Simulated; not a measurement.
Relaxed sheet of Zr2CF2 (a trial structure of the M2XT2 fcc type):

```
CELL_PARAMETERS angstrom
3.28163 0.00000 0.00000
-1.64081 2.84197 0.00000
0.00000 0.00000 34.00000
ATOMIC_POSITIONS crystal
Zr 0.33333 0.66667 0.53626
Zr 0.66667 0.33333 0.46374
C 0.00000 0.00000 0.50000
F 0.66667 0.33333 0.57554
F 0.33333 0.66667 0.42446
```

The calculation used DFT PBE+D3(BJ), scalar-relativistic, plane waves, PAW. Settings: cutoff 420 eV, Γ-centred mesh 12×12×1 on the computed 5-atom cell, Gaussian smearing of 0.10 eV; no spin polarisation. No periodic images along c.

Atoms relax at each strain; stress is positive in compression. Unstrained: gap none (metal or semimetal), thickness 5.137 Å.

(1) Which strain in the plane gives ΔE (meV/cell) = 116.7, σxx (N/m) = -7.82, σyy (N/m) = -2.69?

## Answers

(1) Strain along x (y held) of +5 %. Stress that grows in proportion gives ΔE = ½σεA, with A = 9.33 Å² unstrained, so ε is about +5.1 %; negative stress means stretching. The gap is then none (metal or semimetal).

Wall-clock times with 5 atoms in the input, where recorded: PBE+D3(BJ) cell relaxation, 78 s; PBE+D3(BJ) relaxation (3 runs), 85 s to 1.9 min each. They ran on one thread (processor not recorded). The times give a sense of scale, and aren't a controlled comparison. The program was a development build.
